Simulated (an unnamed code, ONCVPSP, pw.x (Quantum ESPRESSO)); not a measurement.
**From atom to crystal: ONCV potential for Ti (Z = 22)**

Ti (Z = 22), optimised norm-conserving Vanderbilt (ONCV), made with ONCVPSP 4.0.1.1 (patched build) (PBE, scalar-relativistic). Core [Ar], reference 3d2 4s2. Waves: 4s: rc 2.30 bohr, ncon 4, nbas 8, qcut 2.6 1/bohr, 2 projectors, debl 1.3 Ha; p scattering state at 0.42 Ha: rc 2.65 bohr, ncon 4, nbas 8, qcut 2.7 1/bohr, 1 projector; 3d: rc 2.55 bohr, ncon 4, nbas 9, qcut 7.2 1/bohr, 2 projectors, debl 0.4 Ha. Local part: polynomial inside 1.85 bohr (lpopt 5, dvloc0 0 Ha). Core correction: Teter function, parameters optimised by the program.

In the p channel the program set the typed energies aside and used 0.050 Ha.

Atomic tests: cutoffs needed: 17 Ha and 20 Ha (the cutoffs (Ha) at which the residual kinetic energy of the hardest occupied pseudo-wave falls to 1 and 0.1 mHa per electron); ghost test: no bound ghost flagged; GHOST(+) flagged for s at 29.1 eV; largest excitation error: +126 meV (all-electron minus pseudo) for 3d2 4s0, out of 4 test configurations.

Crystal test: fcc Ti in pw.x 7.5, no spin, 14³ k-points, Fermi–Dirac smearing 0.01 Ry, cutoffs 50/200 Ry. The reference is all-electron LAPW (unnamed code) with the same functional, mesh and smearing; V0 and B0 come from Birch–Murnaghan fits to the pressures at five volumes. Errors are pseudo minus all-electron; Δ is the rms difference of the E(V) curves that follow from these fits, minima aligned, over ±6 % about the mean V0. Mesh and smearing are coarse, so the numbers serve the comparison and aren't converged zero-temperature values; the lattice is a test structure that the element need not adopt.

All-electron: a0 = 4.119 Å (V0 = 17.47 Å³/atom), B0 = 106.1 GPa.

Question: How far does the potential miss the all-electron equation of state?

Answer: mean pressure error (GPa): +0.56; a0 (Å): 4.126; a0 error (%): +0.18; B0 error (%): -1.5; Δ (meV/atom): 2.2. The generator flags a localised state at positive energy (s at 29 eV).

```
V (Å³/atom)  P all-electron (GPa)  P pseudo (GPa)
     16.608                  5.83            6.40
     17.045                  2.70            3.28
     17.482                 -0.10            0.47
     17.919                 -2.60           -2.04
     18.356                 -4.83           -4.29
```

Question: At the middle volume, how do free energy and pressure move when the wave cutoff is lowered (ecutrho kept at four times it)?

Answer:

```
cutoff (Ry)  shift of F (meV/atom)  shift of P (GPa)
         22                +1742.9            -56.06
         30                 +163.0            -11.00
         40                   +2.1             -0.22
```

The run at the middle volume (104 k-points, 8 iterations) took about 3.7 s on one core of a shared host (AMD EPYC 9R45 96-Core Processor, 96 threads, 376 GiB, load 49).
